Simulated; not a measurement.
# What settings do to one calculation: Sr started on a K site next to a K vacancy in cubic perovskite KTaO3, 9 atoms, charge −1

unnamed code (PAW, plane waves), atoms fixed. The base input:

```yaml
crystal:
  lattice:
    - [7.970878, 0.000000, 0.000000]
    - [0.000000, 3.985439, 0.000000]
    - [0.000000, 0.000000, 3.985439]
  atoms:
    - { symbol: Sr, position: [0.472813, 0.996290, 0.961858], spin: 3 }
    - { symbol: Ta, position: [0.228307, 0.459952, 0.472955] }
    - { symbol: Ta, position: [0.754927, 0.519992, 0.493445] }
    - { symbol: O, position: [0.269124, 0.461650, 0.964737] }
    - { symbol: O, position: [0.750181, 0.448888, 0.981513] }
    - { symbol: O, position: [0.006880, 0.508011, 0.472698] }
    - { symbol: O, position: [0.502226, 0.506143, 0.494985] }
    - { symbol: O, position: [0.244911, 0.012550, 0.534376] }
    - { symbol: O, position: [0.751583, 0.011431, 0.481784] }
kpoints:
  mp_grid: { grid: [2, 2, 2], shift: [0.5, 0.5, 0.5] }
hamiltonian:
  xc: pbesol
total_charge: -1
magnetization:
  spin_polarized: true
scf:
  occupations: { method: fermi_dirac, width: 0.01 }
output:
  forces: true
  eigenvalues: true
  populations: true
  charged_corrections: { epsilon: 200 }
```

Command:

```sh
dft run in.yaml --threads 8 --pin off --max-ram 13300MiB --runs-dir r --events-out ev --progress --plain
```

It converged in 19 iterations and 2.1 s of wall time on 8 threads of an EPYC 7R43 processor, on a host shared with other runs; peak host memory 0.58 GiB; largest force component 3.69 eV/Å. The cutoff was the default, 420 eV. The base isn't a converged reference: it has few k points, and its atoms are unrelaxed. Each run below changes the keys shown and caps the iterations.

| run | changed | ending | iterations | free energy less the base (meV per atom) | rms change of forces (eV/Å) | change of pressure (GPa) | wall time (s, shared host) |
| --- | --- | --- | --- | --- | --- | --- | --- |
| 1 | ecutrho_ratio 6, xc rpbe, max_iter 100 | converged | 18 | other zero | 0.169 | – | 2 CPU |
| 2 | dispersion d3bjatm, mixing beta 0.01, occupations cold, max_iter 50 | converged | 47 | other zero | 0.021 | – | 4 CPU |
| 3 | n_extra_bands 60, max_iter 50 | converged | 19 | 0.0 | 0.000 | – | 2.9 CPU |
| 4 | ecutwfc 240 eV, mixing beta 0.01, dispersion d3bj, max_iter 70 | converged | 42 | other zero | 0.277 | – | 2 CPU |
| 5 | max_iter 14, dr2_threshold 1e-05, ecutrho_ratio 8 | not converged | – | – | – | – | – |
| 6 | n_extra_bands 1, ecutrho_ratio 8, max_iter 90 | converged | 18 | 0.0 | 0.000 | – | 2.2 CPU |
| 7 | mixing algorithm anderson, max_iter 50 | converged | 25 | 0.0 | 0.000 | – | 2.4 CPU |
| 8 | xc_grid 1 (2 is the default), max_iter 60 | converged | 20 | 0.0 | 0.002 | – | 2 CPU |
| 9 | width 0.001 eV, xc pbe, mixing algorithm anderson, max_iter 50 | converged | 24 | other zero | 0.123 | – | 2.3 CPU |
| 10 | max_iter 100, total_charge 5 | converged | 54 | other zero | 1.207 | – | 9.1 CPU |

«Other zero»: another functional, charge or dispersion term moves the zero of energy, so the difference says nothing of accuracy.

Which changes leave the result alone, and which of the same physical model moves the forces most?

The forces move by under 0.002 eV/Å in runs 3, 6, 7, 8. Among the runs with the same functional, charge and dispersion term, none moves them by over 0.01 eV/Å.

Why did some runs give no result?

- run 5: did not converge after 14 iterations: dr2 = 1.52e-5 (threshold 1.00e-5), under the density mixer `msr1`, which `scf.mixing.algorithm: auto` chose by the deck's other keys (type `scf.mixing.algorithm: msr1` to keep it);
